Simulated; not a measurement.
Input

```yaml
crystal:
  lattice:
    - [4.3356383655, 0.0, 0.0]
    - [-2.1678191827, 3.7547729661, 0.0]
    - [0.0, 0.0, 14.1927275774]
  atoms:
    - { symbol: Sr, position: [1.0, 1.0, 1.0] }
    - { symbol: Sr, position: [0.0, 0.0, 0.5] }
    - { symbol: Sr, position: [0.3333333333, 0.6666666667, 0.25] }
    - { symbol: Sr, position: [0.6666666667, 0.3333333333, 0.75] }
hamiltonian:
  xc: revpbe
  pseudopotentials:
    kind: paw
    paw:
      Sr: "pseudopotentials/Sr.paw"
basis:
  ecutwfc: 420
  fft_grid_basis: typed
kpoints:
  mp_grid: { grid: [10, 10, 3], shift: [0, 0, 0] }
magnetization:
  spin_polarized: false
scf:
  occupations: { method: fermi_dirac, width: 0.1 }
  lower_state_search: "off"
output:
  stress: true
```

and its output:

```
Engine: dft, aarch64-unknown-linux-gnu
Pseudopotentials: kind: paw
Pseudopotential: Sr, paw, valence charge 10, recommended cutoff 420 eV (normal) 
Functional definition: revPBE
  parameter kappa = 1.245
  parameter beta = 0.06672455060314922
  exchange = pbe_x(kappa = kappa, mu = beta*pi^2/3)
  correlation = pbe_c(beta = beta)
Crystal: 4 atoms, lattice volume = 231.048 Å³
Basis set: ecut = 420 eV, 4529 PW (Γ)
Bands: 24, of which v1, the nominal top of the filled ones, is band 20 counted from 1 (19 counted from 0)
Symmetry: 24 space group operations
Space group: P63/mmc (ITA 194), of the structure as read, at distance tolerance 6.1e-5 Å
k-points: 28 of 300
Non-local potential: Sr, projectors of the file, l = 0: 3, l = 1: 2, l = 2: 2
PAW form: soft (Blöchl's): semilocal exchange-correlation on the pseudo side does not see the compensation charge
PAW frozen core: Sr, regenerated for the run's functional, and the local potential with it (the file was generated under x = pbe(κ = 0.804, μ = 0.2195149727645171), c = pbe(β = 0.06672455060314922))
PAW one-centre angular grid: Sr, 110 points (default); XC on 64 Gauss nodes
Initial density: superposition of atomic densities (neutral atoms: chi_scale 0, normalization atom), corrected by the library's trained network
Initial wavefunctions: pseudopotential atomic-orbital guess
Functional: x = revpbe(κ = 1.245, μ = 0.2195149727645171), c = pbe(β = 0.06672455060314922)
SCF iter   1: F=—  HF=-14196.371664 eV  |F-HF|=—  |Δ(HF+E_count)|=         —  Δρ=1.52e-3  dr2=8.76e-3  ethr=1.77e-3  ⟨swp⟩=10.3  Hψ=8138  notcnv=0
automatic band count: the SCF goes on with 28 bands, as 24 were too few: the levels above may hold too much charge
SCF iter   2: F=—  HF=-14196.374874 eV  |F-HF|=—  |Δ(HF+E_count)|=   3.21e-3  Δρ=1.11e-3  dr2=4.98e-3  ethr=2.19e-5  ⟨swp⟩=2.8  Hψ=1500  notcnv=0
SCF iter   3: F=—  HF=-14196.375518 eV  |F-HF|=—  |Δ(HF+E_count)|=   6.43e-4  Δρ=3.25e-4  dr2=5.34e-4  ethr=1.25e-5  ⟨swp⟩=1.1  Hψ=786  notcnv=0
SCF iter   4: F=—  HF=-14196.375418 eV  |F-HF|=—  |Δ(HF+E_count)|=   9.93e-5  Δρ=2.27e-4  dr2=5.82e-5  ethr=1.33e-6  ⟨swp⟩=1.1  Hψ=798  notcnv=0
SCF iter   5: F=—  HF=-14196.375703 eV  |F-HF|=—  |Δ(HF+E_count)|=   2.85e-4  Δρ=1.97e-5  dr2=1.08e-6  ethr=1.46e-7  ⟨swp⟩=2.1  Hψ=943  notcnv=0
SCF iter   6: F=—  HF=-14196.375703 eV  |F-HF|=—  |Δ(HF+E_count)|=   1.75e-8  Δρ=1.65e-5  dr2=3.11e-7  ethr=2.69e-9  ⟨swp⟩=2.7  Hψ=1464  notcnv=0
SCF iter   7: F=-14196.375703 eV  HF=-14196.375703 eV  |F-HF|=6.71e-9  |Δ(HF+E_count)|=   6.48e-8  Δρ=4.08e-6  dr2=2.87e-8  ethr=2.50e-10  ⟨swp⟩=5.0  Hψ=2763  notcnv=0
SCF 1 converged in 7 iterations: F = -14196.375703 eV  dr2 = 2.87e-8
SCF converged after 7 iterations
Free energy (F): -14196.375703 eV
Harris-Foulkes:  -14196.375703 eV  (|F-HF|=6.71e-9)
Internal energy: -14196.192563 eV  (E = F + TS)
E sigma→0 (E₀):  -14196.284133 eV
Entropy (-TS):   -0.183140 eV (-45.785 meV/atom)
Fermi energy:    4.797228 eV
--- Per-component energies (eV) ---
  E_band       = -559.168551
  E_kinetic    = 965.068465
  E_local      = -3134.849271  (includes V_loc(G=0)·N_el)
  E_nonlocal   = 808.140652
  E_hartree    = 799.853602
  E_xc         = -686.153542
  E_vxc        = -636.533277  (∫ρ·V_xc dr)
  E_paw        = -10796.277233  (= ΣΔE_a)
  E_vpaw       = -160.706346  (= ΣTr[D̂ρ^β])
  E_aug_tail   = -0.000004  (compensation charges beyond the density's cutoff)
  E_ewald      = -2151.783288
  E_core_change = -0.191944  (= ΣΔE_core)
  E_smearing   = -0.183140  (= −TS)
  E_closure    = -0.000000  (closes the sum)
  Σ components = -14196.375703   (vs F -14196.375703, Δ=0.00e0)
--- Stress (GPa, compression-positive) ---
       -0.006888       0.000000       0.000000
        0.000000      -0.006888       0.000000
        0.000000       0.000000       0.033867
  P = ⅓ Tr σ = 0.0067 GPa (0.067 kbar)
```

Run time: the revPBE equation of state behind this (4 atoms in its input) took 4.7 s (wall time) on 2 threads of Arm Neoverse V1. The host was shared with other jobs. The program was a development build.
